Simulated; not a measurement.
Theory: DFT PBE, scalar-relativistic, plane waves, PAW. Cutoff 420 eV, Γ-centred meshes of about 0.25 Å⁻¹ or finer for metals and 0.3 Å⁻¹ for insulators (2π included), Gaussian smearing. These runs have no spin polarisation.

A search over trial structures of Li₂HRh₂ gave this relaxed cell.

```xyz
5
Lattice="2.6979 0.0000 0.0000 -1.3489 2.3364 0.0000 0.0000 0.0000 9.0515" Properties=species:S:1:pos:R:3 pbc="T T T"
Li    1.3489    0.7788    7.8807
Li    0.0000    1.5576    1.1707
H     0.0000    0.0000    0.0000
Rh    1.3489    0.7788    3.4360
Rh    0.0000    1.5576    5.6155
```

Task: Does it survive phonon and random-displacement tests?

Result: As far as tested, yes. The phonons on a 3×3×1 q mesh of the computed 5-atom cell show no imaginary mode. (Phonon run: 12×12×4 k mesh, Gaussian smearing of 0.10 eV.) After random moves of the atoms it relaxes back. The optical modes at Γ run from 113 to 881 cm⁻¹, and the highest mode on the mesh lies at 1026 cm⁻¹. Li has 3 H at 1.95 Å, 9 Li at 2.70–2.81 Å and 3 Rh at 2.75 Å; H is surrounded by 6 Li at 1.95 Å; Rh is surrounded by 9 Rh at 2.68–2.70 Å and 3 Li at 2.75 Å.

Phonons of metals hang on the k mesh and the smearing.

Wall time of the runs, where recorded: PBE cell relaxation (5 atoms), 32 s on one thread; PBE phonon run, 5.4 min on 3 threads. They ran on AMD EPYC 7R43 (Zen 3). The times give a sense of scale, and aren't a controlled comparison. The hosts were shared, so the times are rough. The program was a development build.
